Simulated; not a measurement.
MgSe in the NiAs structure, relaxed with r2SCAN in a plane-wave code. The symmetry is P6_3/mmc (No. 194, hexagonal); conventional cell a = 3.846 Å, c = 6.416 Å, 20.55 Å³ an atom. Mg is surrounded by 6 Se at 2.74 Å; Se is surrounded by 6 Mg at 2.74 Å.

The axes x, y and z are those of this cell:
```yaml
crystal:
  lattice:
    - [3.84606, 0.00000, 0.00000]
    - [-1.92303, 3.33078, 0.00000]
    - [0.00000, 0.00000, 6.41594]
  atoms:
    - { symbol: Mg, position: [0.00000, 0.00000, 0.00000] }
    - { symbol: Mg, position: [0.00000, 0.00000, 0.50000] }
    - { symbol: Se, position: [0.33333, 0.66667, 0.25000] }
    - { symbol: Se, position: [0.66667, 0.33333, 0.75000] }
```

Unstrained: The PBE gap is direct at Γ: 2.378 eV. r2SCAN gives an indirect gap of 3.131 eV, from Γ to K; the least direct gap is 3.256 eV at Γ. With HSE06 the valence top lies at Γ and the conduction bottom at K, 3.354 eV higher; the smallest vertical gap, at Γ, is 3.379 eV. The lowest empty level at Γ lies only 25 meV higher, so the place of the conduction bottom isn't settled. Meshes: PBE 12×12×4, r2SCAN 12×12×4, HSE06 6×6×4. Strains are changes of length per length, and xy shears are angles. After each strain the atoms were relaxed again with r2SCAN in this cell and within any symmetry left, so distortions that break it or need a larger cell weren't tested; points keep the names that they have in the unstrained zone. Note: simulated data, non-magnetic, for a generated structure that need not be the stable one.

Question: Estimate what xy shear, engineering strain (angle) -1.03 % does to the gap.

Answer: PBE: the gap goes from 2.378 to 2.354 eV (-0.025 eV). r2SCAN: the gap goes from 3.131 to 3.106 eV (-0.025 eV). HSE06: the gap goes from 3.354 to 3.329 eV (-0.024 eV). The r2SCAN energy rises by 0.3 meV an atom.

Question: Estimate what epitaxial +4.51 % in the xy plane, free normal strain -1.51 % does to the gap.

Answer: PBE: the gap goes from 2.378 to 1.576 eV (-0.802 eV). r2SCAN: the gap goes from 3.131 to 2.386 eV (-0.746 eV); it turns from indirect (Γ → K) to direct (Γ). HSE06: the gap goes from 3.354 to 2.499 eV (-0.855 eV); the edges move from Γ → K to Γ; least and direct gap lie within 0.04 eV, so its kind isn't settled. The r2SCAN energy rises by 37.6 meV an atom.

The runs are scalar-relativistic, without spin-orbit coupling.

The meshes of the hybrids are coarse, so their gaps aren't converged to the digits shown.

Timing: 12 timed runs behind this (inputs of 4 atoms) took 2.8 s to 2 min of wall time each (median 20 s), on 2 to 4 threads of Arm Neoverse V1 (where recorded). Among them: PBE single point (2 runs), 2.8 to 10 s each on 4 threads; PBE band structure, 6.7 s on 2 threads; r2SCAN single point (3 runs), 6.8 to 23 s each on 2 to 4 threads; PBE relaxation, 18 s on 2 threads; r2SCAN relaxation, 46 s on 2 threads; HSE06 single point (3 runs), 72 s to 2 min each on 2 to 4 threads. The times give a sense of scale, and aren't a controlled comparison. Some hosts were shared, so the times are rough. The program was a development build.
